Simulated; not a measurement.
Consider a crystal of Cd4SeS3 in space group P6_3mc (No. 186), with Cd on 6c and 2b; Se on 2b; S on 6c. This trial cell of Cd4SeS3 was written down by chemical analogy.

Theory: DFT PBE, scalar-relativistic, plane waves, PAW. Cutoff 420 eV, Γ-centred mesh, Gaussian smearing, no spin polarisation.

Energies over the elements count from the elements' standard structures at the same level, with no fitted energy shifts.

Problem. Predict the relaxed structure.

Solution.

Space group P6_3mc (No. 186). a = 8.483 Å, b = 8.483 Å, c = 6.911 Å, α = 90.00°, β = 90.00°, γ = 120.00°
```tsv
atom	site	symmetry	x	y	z
Cd	6c	.m.	0.1625	0.8375	0.3712
Cd	2b	3m.	0.3333	0.6667	0.8886
Se	2b	3m.	0.3333	0.6667	0.5007
S	6c	.m.	0.1657	0.8343	0.9990
```

Around Cd on a site of symmetry m lie 3 S at 2.57 Å and 1 Se at 2.66 Å; around Cd on a site of symmetry 3m lie 3 S at 2.58 Å and 1 Se at 2.68 Å; around Se lie 4 Cd at 2.66–2.68 Å; S has 4 Cd at 2.57–2.58 Å. Another local minimum with the same sites may exist.

Problem. Where does its energy lie, and is it a metal?

Solution. The formation energy is −0.650 eV/atom and the gap on the 6×6×4 mesh of the 16-atom cell is 0.95 eV. Whether it is stable depends on the other phases of the system, which aren't compared here.

The last run used Gaussian smearing of 0.02 eV. Kohn–Sham gaps at this level usually fall short of measured ones. The reference forms of S and Se are held partly by dispersion forces, which this level lacks. A later test with randomly moved atoms came back to the same energy, though modes that don't fit the test's cell weren't probed.

Cost: of two of the runs behind this (PBE cell relaxation; inputs of 16 atoms), the shorter took 31 s of wall time and the longer 4.1 min, on one thread of Intel Xeon 6975P-C (Granite Rapids). Launch command: `dft run input.yaml --threads 1 --pin off --max-ram 2560MiB --backend cpu --events-out ev --progress --plain --runs-dir out`. The hosts were shared, so the times are rough. The program was a development build.
